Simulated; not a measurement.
## MnO2 monolayer: trends of the computed U

Linear response gives U from how a shell's filling answers a small shift of its potential. The runs below do this for MnO2 monolayer.

Main program and level: unnamed code; functionals named at each step; plane waves, U on orthogonalised atomic orbitals unless named otherwise, collinear spin, no spin–orbit coupling.

In doubt: warnings of the run leave room for a lower electronic state (in some of the runs), so energies may not be the lowest and differences between runs may mislead.

## (1) Set-up

The cell holds 3 atoms: 1 Mn and 2 O. Its edges and angles: a = 2.857 Å, b = 2.857 Å, c = 16.897 Å, α = 90.0°, β = 90.0°, γ = 120.0°. It derives from MnO2. one layer cut from the bulk crystal, unrelaxed, 15 A of vacuum. Vacuum lies along c.

The cell comes from a database of computed structures, and need not be the one that the compound takes in experiment.

## (2) The reference order

The response depends on the magnetic state, so a state is chosen first, with a typed U.

2 starts were run under PBEsol with U = 3.92 eV on Mn d, ortho-atomic projectors; the lowest per atom is taken, and its run is shown. Energies are taken at zero occupation width.

input.yaml

```yaml
crystal:
  lattice:
    - [2.856870003, 0.0, 0.0]
    - [-1.428435001, 2.474121998, 0.0]
    - [0.0, 0.0, 16.896891]
  atoms:
    - { symbol: Mn, position: [0.0, 0.0, 0.5], spin: 4.5 }
    - { symbol: O, position: [0.666666667, 0.333333333, 0.556131] }
    - { symbol: O, position: [0.333333333, 0.666666667, 0.443869] }
magnetization:
  spin_polarized: true
kpoints:
  mp_grid: { grid: [10, 10, 1] }
hamiltonian:
  xc: pbesol
  hubbard:
    sites: [{ species: Mn, l: d, u_eff: 3.92 }]
    projectors: ortho-atomic
scf:
  occupations: { method: fermi_dirac, width: 0.05 }
output:
  eigenvalues: true
```

Command:

```bash
> dft run input.yaml --threads 4 --pin off --max-ram 8192MiB --backend cpu --events-out ev --progress --plain --runs-dir out
```

Numbers of over 12 decimals in the logs are rounded to 6 here.

Log:

```text
Engine: dft, aarch64-unknown-linux-gnu
Pseudopotentials: kind: paw
Pseudopotential: Mn, paw, valence charge 15, recommended cutoff 420 eV (normal), Mn.paw
Pseudopotential: O, paw, valence charge 6, recommended cutoff 420 eV (normal), O.paw
Functional definition: PBEsol
  exchange = pbesol_x
  correlation = pbesol_c
Crystal: 3 atoms, lattice volume = 119.431 Å³
Basis set: ecut = 420 eV, 2337 PW (Γ)
Bands: 20, of which v1, the nominal top of the filled ones, is band 14 counted from 1 (13 counted from 0)
Symmetry: 12 space group operations
Space group: P-3m1 (ITA 164), of the structure as read, at distance tolerance 4.9e-5 Å
Magnetic group: BNS 164.85 (UNI 1315), of the structure as read, at distance tolerance 4.9e-5 Å
k-points: 14 of 100
Non-local potential: Mn, projectors of the file, l = 0: 3, l = 1: 2, l = 2: 3, l = 3: 1
Non-local potential: O, projectors of the file, l = 0: 2, l = 1: 2, l = 2: 1
PAW form: soft (Blöchl's): semilocal exchange-correlation on the pseudo side does not see the compensation charge
PAW frozen core: Mn, regenerated for the run's functional, and the local potential with it (the file was generated under x = pbe(κ = 0.804, μ = 0.219515), c = pbe(β = 0.066725))
PAW frozen core: O, regenerated for the run's functional, and the local potential with it (the file was generated under x = pbe(κ = 0.804, μ = 0.219515), c = pbe(β = 0.066725))
PAW one-centre angular grid: Mn, 590 points (default); XC on 64 Gauss nodes
PAW one-centre angular grid: O, 110 points (default); XC on 64 Gauss nodes
[...]
Magnetization: 3.0000 μB (15.0000 up, 12.0000 down)
Absolute magnetization: 3.4677 μB (∫|ρ↑−ρ↓|, with the PAW one-centre terms)
Spin contamination: 0.1180 ħ² per cell (⟨S²⟩ above its minimum at these occupations)
Per-site moments (μB) at R_I (Å): [(2.763591, 0.784846), (-0.100060, 0.784846), (-0.100060, 0.784846)]
Free energy (F): -4987.737688 eV
Harris-Foulkes:  -4987.737688 eV  (|F-HF|=1.28e-9)
Internal energy: -4987.737688 eV  (E = F + TS)
E sigma→0 (E₀):  -4987.737688 eV
Fermi energy:    -3.074602 eV
--- Per-component energies (eV) ---
  E_band       = -673.016289
  E_kinetic    = 647.876006
  E_local      = -21198.303456  (includes V_loc(G=0)·N_el)
  E_nonlocal   = 335.813210
  E_hartree    = 10118.086498
  E_xc         = -257.853514
  E_vxc        = -331.059634  (∫ρ·V_xc dr)
  E_hubbard    = 2.449752  (on-site DFT+U / exact-exchange correction)
  E_vhub       = -5.235346  (the Hubbard potential's part of the band-sum identity)
  E_paw        = -1569.371596  (= ΣΔE_a)
  E_vpaw       = -358.286658  (= ΣTr[D̂ρ^β])
  E_aug_tail   = 0.004794  (compensation charges beyond the density's cutoff)
  E_ewald      = 6933.320391
  E_core_change = 0.240226  (= ΣΔE_core)
  E_smearing   = -0.000000  (= −TS)
  E_closure    = -0.000000  (closes the sum)
  Σ components = -4987.737688   (vs F -4987.737688, Δ=0.00e0)
--- Band table (eV; the first three rows and the last of 28) ---
  k-point 0 ↑: bands = [... 10 lower, -7.6713, -5.0215, -4.6275, -4.6275, -4.4547, -0.6946, -0.6946, 3.3576, ... 2 higher]
  k-point 1 ↑: bands = [... 10 lower, -7.7908, -5.1369, -4.7971, -4.5837, -4.2632, -1.0533, -0.7715, 3.6839, ... 2 higher]
  k-point 2 ↑: bands = [... 10 lower, -8.1580, -5.6818, -4.6186, -4.4046, -4.3630, -1.7524, -0.9086, 4.5284, ... 2 higher]
  k-point 13 ↓: bands = [... 10 lower, -6.1083, -5.7649, -0.7096, -0.3482, -0.1892, 0.6868, 0.7513, 9.6235, ... 2 higher]
Occupation matrices written to <dir>
[key lines of the parts left out:]
SCF converged after 15 iterations
```

Elapsed: 2.9 s, on 4 threads of Arm Neoverse V1, shared host; peak memory 0.4 GiB.

The column dr2 measures how far the density is from self-consistency, as an energy; F and HF (Harris–Foulkes) agree once it is small.

| start | atoms | final state | energy (meV an atom) |
| --- | --- | --- | --- |
| parallel + | 3 | ferromagnetic | 0.0 |
| compensated q=(0,1/2,0) +− | 6 | antiferromagnetic | 19.6 |

Spin moment in the sphere by atom:

```csv
atom,spin moment in the sphere (μB)
Mn1,2.76
O2,-0.10
O3,-0.10
```

Spin density of the compensated q=(0,1/2,0) +− start:

Spin density in the cb plane at fractional x = 0.000, with atoms of Mn within 0.2 Å of it.

Ten even steps from '0' (-4.8 e/Å³) to '9' (5.0 e/Å³), each cell a mean:
```
44444444444444444444578654444444444444444444
44444444444444444444555544444444444444444444
44444444444444444444444444444444444444444444
44444444444444444444444444444444444444444444
44444444444444444444444444444444444444444444
44444444444444444444433444444444444444444444
44444444444444444444410244444444444444444444
44444444444444444444421344444444444444444444
44444444444444444444444444444444444444444444
44444444444444444444444444444444444444444444
44444444444444444444444444444444444444444444
44444444444444444444455444444444444444444444
44444444444444444444556554444444444444444444
44444444444444444445589654444444444444444444
```
Columns run along c (16.9 Å), rows up along b (5.7 Å). Atoms in or near the plane, at fractional coordinates: Mn at (0.50, 0.00), Mn at (0.50, 0.50).

## (3) PBE, q-mesh 3×3×1, from U = 6 eV

The response is now measured on a state that already has a U. Where the value that comes out equals the one put in, U is self-consistent.

input.yaml

```yaml
crystal:
  lattice:
    - [2.856870003, 0.0, 0.0]
    - [-1.428435001, 2.474121998, 0.0]
    - [0.0, 0.0, 16.896891]
  atoms:
    - { symbol: Mn, position: [0.0, 0.0, 0.5], spin: 3.0 }
    - { symbol: O, position: [0.666666667, 0.333333333, 0.556131] }
    - { symbol: O, position: [0.333333333, 0.666666667, 0.443869] }
magnetization:
  spin_polarized: true
kpoints:
  mp_grid: { grid: [9, 9, 1] }
hamiltonian:
  xc: pbe
  hubbard:
    sites: [{ species: Mn, l: d, u_eff: linear-response, starting_u: 6.0 }]
    projectors: ortho-atomic
    lr: { qmesh: [3, 3, 1] }
scf:
  occupations: { method: fermi_dirac, width: 0.05 }
output:
  eigenvalues: true
```

Log:

```text
[...]
davidson cushion auto → off  (block headroom 4 ≥ Hubbard manifold empty extent 3; pin scf.eigensolver.cushion to override)
LR-U cycle 1: input U_eff = [6.000] eV
Crystal: 3 atoms, lattice volume = 119.431 Å³
Basis set: ecut = 420 eV, 2337 PW (Γ)
Bands: 19, of which v1, the nominal top of the filled ones, is band 14 counted from 1 (13 counted from 0)
Symmetry: 12 space group operations
[...]
k-points: 12 of 81
[...]
Starting moments: Σ|m| = 3 μB on 1 of 3 sites
[...]
iter 1 solved again at ethr=5.43e-2 eV; its pass at ethr=1.00e-1 eV (dr2=1.47e1 eV) is discarded
[...]
SCF iter  17: F=-5029.851120 eV  HF=-5029.851120 eV  |F-HF|=1.46e-11  |Δ(HF+E_count)|=  1.55e-11  Δρ=1.52e-8 (↑1.23e-8 ↓1.52e-8)  dr2=3.46e-13  dr2_m=6.43e-14  M=3.000 μB ∫|m|=3.865 μB  ethr=1.00e-12  ⟨swp⟩=2.0  Hψ=780  notcnv=0
SCF 1 converged in 17 iterations: F = -5029.851120 eV  dr2 = 3.46e-13
[...]
LR-U reference ψ shed before the perturbed-orbit SCFs — 0.02 GiB of wavefunction and exchange-operator storage released
NSCF: frozen V_eff on 12 k-points
[...]
DFPT response loops at q = (0, 0.333333, 0) (fractional): preconditioner auto → none (the input reference at scf.mixing.eps_inf says where Resta's filter doesn't serve); β = 0.30; Broyden in place of MSR1
[...]
LR-U cycle 1: largest |computed − input| of the U and V asked for = 0.0365 eV
LR-U result after 1 cycle(s), on the 3×3×1 q mesh at shift [0, 0, 0]:
  orbit [0]: n₀ = 5.1205, χ₀ = -0.2852 eV⁻¹, χ = -0.1056 eV⁻¹, U = 5.963 eV (written back: yes)
  q = [0.0000, 0.0000, 0.0000], weight 0.1111: sites [0] shifted on 12 pairs of k-points with 19 bands, 6 passes, the loops' stops and last bands leave some 3.0e-5 eV⁻¹ in χ
[...]
SCF 2 converged in 15 iterations: F = -5029.872065 eV  dr2 = 9.67e-10
SCF converged after 15 iterations
[...]
Magnetization: 3.0000 μB (15.0000 up, 12.0000 down)
Absolute magnetization: 3.8569 μB (∫|ρ↑−ρ↓|, with the PAW one-centre terms)
[...]
Per-site moments (μB) at R_I (Å): [(2.941013, 0.784846), (-0.193221, 0.784846), (-0.193221, 0.784846)]
Free energy (F): -5029.872065 eV
[...]
Internal energy: -5029.872065 eV  (E = F + TS)
E sigma→0 (E₀):  -5029.872065 eV
Fermi energy:    -3.101919 eV
[...]
--- Band table (eV; the first three rows and the last of 24) ---
  k-point 0 ↑: bands = [... 10 lower, -8.4830, -4.8592, -4.7165, -4.4663, -4.4663, -0.7989, -0.7989, 3.3384, ... 1 higher]
  k-point 1 ↑: bands = [... 10 lower, -8.5088, -5.2416, -4.6048, -4.4636, -4.3734, -1.2431, -0.8901, 3.7298, ... 1 higher]
  k-point 2 ↑: bands = [... 10 lower, -8.6046, -5.9078, -4.6325, -4.6234, -4.1977, -2.0254, -1.0296, 4.7322, ... 1 higher]
  k-point 11 ↓: bands = [... 10 lower, -5.9266, -5.9266, 0.3761, 0.5625, 0.5625, 1.2858, 1.2858, 10.3255, ... 1 higher]
Occupation matrices written to <dir>
```

Wall time 17 s (4 threads); peak memory 0.64 GiB.

The response of each shell:

```csv
site,electrons,χ₀ (1/eV),χ (1/eV),U (eV)
Mn1,5.121,-0.2852,-0.1056,5.96
```

For Mn1 the on-site elements alone give 1/χ₀ − 1/χ = 5.96 eV, the inverses of the full matrices 5.96 eV, and the program reports 5.96 eV. The state, moments and gap printed next belong to the closing SCF at this U.

Numbers from this step:

```
magnetization  : 3 μB
final state    : ferromagnetic
largest moment : 2.941 μB
```

U on Mn is 5.96 eV.

## (4) PBE, q-mesh 2×2×1, strain in the plane to area × 1.04

A change of volume alters both the overlap and the screening, so U need not stay put.

The cell differs from that of the last finished run.

input.yaml

```yaml
crystal:
  lattice:
    - [2.9134471786, 0.0, 0.0]
    - [-1.4567235888, 2.5231192694, 0.0]
    - [0.0, 0.0, 16.896891]
  atoms:
    - { symbol: Mn, position: [0.0, 0.0, 0.5], spin: 3.0 }
    - { symbol: O, position: [0.666666667, 0.333333333, 0.556131] }
    - { symbol: O, position: [0.333333333, 0.666666667, 0.443869] }
magnetization:
  spin_polarized: true
kpoints:
  mp_grid: { grid: [8, 8, 1] }
hamiltonian:
  xc: pbe
  hubbard:
    sites: [{ species: Mn, l: d, u_eff: linear-response }]
    projectors: ortho-atomic
    lr: { qmesh: [2, 2, 1] }
scf:
  occupations: { method: fermi_dirac, width: 0.05 }
output:
  eigenvalues: true
```

Log:

```text
[...]
LR-U cycle 1: input U_eff = [0.000] eV
Crystal: 3 atoms, lattice volume = 124.209 Å³
Basis set: ecut = 420 eV, 2385 PW (Γ)
Bands: 19, of which v1, the nominal top of the filled ones, is band 14 counted from 1 (13 counted from 0)
Symmetry: 12 space group operations
[...]
k-points: 10 of 64
[...]
Starting moments: Σ|m| = 3 μB on 1 of 3 sites
[...]
SCF iter  18: F=-5033.691665 eV  HF=-5033.691665 eV  |F-HF|=2.73e-12  |Δ(HF+E_count)|=  1.64e-11  Δρ=1.43e-8 (↑1.43e-8 ↓7.15e-9)  dr2=1.08e-13  dr2_m=9.40e-14  M=3.000 μB ∫|m|=3.068 μB  ethr=1.00e-12  ⟨swp⟩=2.7  Hψ=665  notcnv=0
SCF 1 converged in 18 iterations: F = -5033.691665 eV  dr2 = 1.08e-13
[...]
LR-U cycle 1: largest |computed − input| of the U and V asked for = 5.6328 eV
LR-U result after 1 cycle(s), on the 2×2×1 q mesh at shift [0, 0, 0]:
[...]
SCF 2 converged in 13 iterations: F = -5030.159832 eV  dr2 = 8.68e-9
SCF converged after 13 iterations
Magnetization: 3.0000 μB (15.0000 up, 12.0000 down)
Absolute magnetization: 4.0226 μB (∫|ρ↑−ρ↓|, with the PAW one-centre terms)
[...]
Per-site moments (μB) at R_I (Å): [(3.027845, 0.796555), (-0.231215, 0.796555), (-0.231215, 0.796555)]
Free energy (F): -5030.159832 eV
[...]
Internal energy: -5030.159832 eV  (E = F + TS)
E sigma→0 (E₀):  -5030.159832 eV
Fermi energy:    -3.319160 eV
[...]
--- Band table (eV; the first three rows and the last of 20) ---
  k-point 0 ↑: bands = [... 10 lower, -8.5262, -4.8518, -4.8407, -4.5672, -4.5672, -1.1530, -1.1530, 3.0584, ... 1 higher]
  k-point 1 ↑: bands = [... 10 lower, -8.5489, -5.4369, -4.5846, -4.5760, -4.4851, -1.6772, -1.2585, 3.5619, ... 1 higher]
  k-point 2 ↑: bands = [... 10 lower, -8.6134, -6.1128, -4.8767, -4.8644, -4.2267, -2.4494, -1.3881, 4.7858, ... 1 higher]
  k-point 9 ↓: bands = [... 10 lower, -5.9014, -5.7499, 0.1602, 0.2478, 0.4567, 0.9083, 1.1518, 9.3873, ... 1 higher]
Occupation matrices written to <dir>
```

It took 9.6 s on 4 threads; peak memory 0.51 GiB.

Bare and screened response, and U:

```csv
site,electrons,χ₀ (1/eV),χ (1/eV),U (eV)
Mn1,5.218,-0.4182,-0.1246,5.63
```

For Mn1 the on-site elements alone give 1/χ₀ − 1/χ = 5.64 eV, the inverses of the full matrices 5.63 eV, and the program reports 5.63 eV. The state, moments and gap printed next belong to the closing SCF at this U.

This step gave:

* magnetization: 3 μB
* final state: ferromagnetic
* largest moment: 3.028 μB

U on Mn is 5.63 eV. No earlier run differs from this one in a single respect, so no shift is read off.

## (5) PBE, q-mesh 3×3×1, strain in the plane to area × 0.92

A change of volume alters both the overlap and the screening, so U need not stay put.

The cell differs from that of the last finished run.

input.yaml, as its differences from that of step 4:

```diff
@@ -2,4 +2,4 @@
   lattice:
-    - [2.9134471786, 0.0, 0.0]
-    - [-1.4567235888, 2.5231192694, 0.0]
+    - [2.7402134437, 0.0, 0.0]
+    - [-1.3701067214, 2.3730944541, 0.0]
     - [0.0, 0.0, 16.896891]
@@ -12,3 +12,3 @@
 kpoints:
-  mp_grid: { grid: [8, 8, 1] }
+  mp_grid: { grid: [9, 9, 1] }
 hamiltonian:
@@ -18,3 +18,3 @@
     projectors: ortho-atomic
-    lr: { qmesh: [2, 2, 1] }
+    lr: { qmesh: [3, 3, 1] }
 scf:
```

Log:

```text
[...]
LR-U cycle 1: input U_eff = [0.000] eV
Crystal: 3 atoms, lattice volume = 109.877 Å³
Basis set: ecut = 420 eV, 2163 PW (Γ)
Bands: 19, of which v1, the nominal top of the filled ones, is band 14 counted from 1 (13 counted from 0)
Symmetry: 12 space group operations
[...]
k-points: 12 of 81
[...]
Starting moments: Σ|m| = 3 μB on 1 of 3 sites
[...]
k-point 1 ↑: bands = [... 10 lower, -7.9951, -4.9094, -4.6008, -4.1878, -3.9903, -0.3377, 0.0323, 4.2399, ... 1 higher]
  k-point 2 ↑: bands = [... 10 lower, -8.3683, -5.5297, -4.2749, -4.1960, -4.1428, -1.0959, -0.1143, 5.2591, ... 1 higher]
  k-point 11 ↓: bands = [... 10 lower, -5.9419, -5.9419, 0.3063, 0.7067, 0.7067, 1.6308, 1.6308, 11.4091, ... 1 higher]
Occupation matrices written to <dir>
[key lines of the parts left out:]
SCF converged after 13 iterations
Magnetization: 3.0000 μB (15.0000 up, 12.0000 down)
Free energy (F): -5029.668101 eV
Fermi energy:    -2.530663 eV
```

Run time: 17 s. Hardware: 4 threads; peak memory 0.61 GiB.

Bare and screened response, and U:

| site | electrons | χ₀ (1/eV) | χ (1/eV) | U (eV) |
| --- | --- | --- | --- | --- |
| Mn1 | 5.313 | -0.3748 | -0.1226 | 5.48 |

For Mn1 the on-site elements alone give 1/χ₀ − 1/χ = 5.49 eV, the inverses of the full matrices 5.48 eV, and the program reports 5.48 eV. The state, moments and gap printed next belong to the closing SCF at this U.

Numbers from this step:

```
magnetization  : 3 μB
final state    : ferromagnetic
largest moment : 2.683 μB
```

U on Mn is 5.48 eV. No earlier run differs from this one in a single respect, so no shift is read off.

## (6) r²SCAN, q-mesh 3×3×1

U mends what the functional lacks, so it depends on the functional.

input.yaml, as its differences from that of step 5:

```diff
@@ -2,4 +2,4 @@
   lattice:
-    - [2.7402134437, 0.0, 0.0]
-    - [-1.3701067214, 2.3730944541, 0.0]
+    - [2.856870003, 0.0, 0.0]
+    - [-1.428435001, 2.474121998, 0.0]
     - [0.0, 0.0, 16.896891]
@@ -14,3 +14,3 @@
 hamiltonian:
-  xc: pbe
+  xc: r2scan
   hubbard:
```

Log:

```text
Error: hamiltonian.hubbard.lr.qmesh with hamiltonian.xc: <meta-GGA that reads τ> with magnetization.spin_polarized: true — the response kernel under a τ-dependent (meta-GGA) functional is the unpolarised one; omit hamiltonian.hubbard.lr.qmesh, so that shifted SCFs measure the parameters on one cell, or on those of lr_supercell where it is served
```

Elapsed: 0.02 s, on 4 threads; peak memory 0.031 GiB.

The input was rejected at the start.

The program's message: “Error: hamiltonian.hubbard.lr.qmesh with hamiltonian.xc: <meta-GGA that reads τ> with magnetization.spin_polarized: true — the response kernel under a τ-dependent (meta-GGA) functional is the unpolari …”

## (7) LDA, q-mesh 3×3×1

U mends what the functional lacks, so it depends on the functional.

input.yaml, as its differences from that of step 6:

```diff
@@ -14,3 +14,3 @@
 hamiltonian:
-  xc: r2scan
+  xc: lda
   hubbard:
```

Log:

```text
[...]
LR-U cycle 1: input U_eff = [0.000] eV
Crystal: 3 atoms, lattice volume = 119.431 Å³
Basis set: ecut = 420 eV, 2337 PW (Γ)
Bands: 19, of which v1, the nominal top of the filled ones, is band 14 counted from 1 (13 counted from 0)
Symmetry: 12 space group operations
[...]
k-points: 12 of 81
[...]
Starting moments: Σ|m| = 3 μB on 1 of 3 sites
[...]
k-point 1 ↑: bands = [... 10 lower, -8.6951, -5.5496, -5.0097, -4.8572, -4.6734, -1.6215, -1.2723, 3.5858, ... 1 higher]
  k-point 2 ↑: bands = [... 10 lower, -8.9023, -6.1918, -4.9984, -4.8985, -4.5885, -2.4020, -1.4177, 4.6181, ... 1 higher]
  k-point 11 ↓: bands = [... 10 lower, -6.2658, -6.2658, -0.4828, -0.1325, -0.1325, 0.7723, 0.7723, 9.8470, ... 1 higher]
Occupation matrices written to <dir>
[key lines of the parts left out:]
SCF converged after 17 iterations
Magnetization: 3.0000 μB (15.0000 up, 12.0000 down)
Free energy (F): -4947.690759 eV
Fermi energy:    -3.474788 eV
```

The job ended after 20 s (4 threads; peak memory 0.63 GiB; 74 s of CPU time).

Site by site:

```
site  electrons  χ₀ (1/eV)  χ (1/eV)  U (eV)
 Mn1      5.287    -0.4244   -0.1250    5.64
```

For Mn1 the on-site elements alone give 1/χ₀ − 1/χ = 5.64 eV, the inverses of the full matrices 5.64 eV, and the program reports 5.64 eV. The state, moments and gap printed next belong to the closing SCF at this U.

Read from the output:

```yaml
magnetization: 3 μB
final_state: ferromagnetic
largest_moment: 2.894 μB
```

U on Mn is 5.64 eV. No earlier run differs from this one in a single respect, so no shift is read off.

(Continued in part 2 of 3.)

[Logs and program files are shortened in this print: banners, set-up blocks, solver, clock and traceback lines can be left out without a mark of their own.]

[Logs are printed without paths, hosts, clocks, repeated set-up lines and the standing remarks that a program may print on its own settings, such as how far it seeks lower states.]

[Hosts, paths, dates, database ids (printed as entryN), source tags and the programs' standing remarks are cut or masked in the printed files.]

[Where a cell is said to come from a database of computed structures, the database is the Materials Project.]
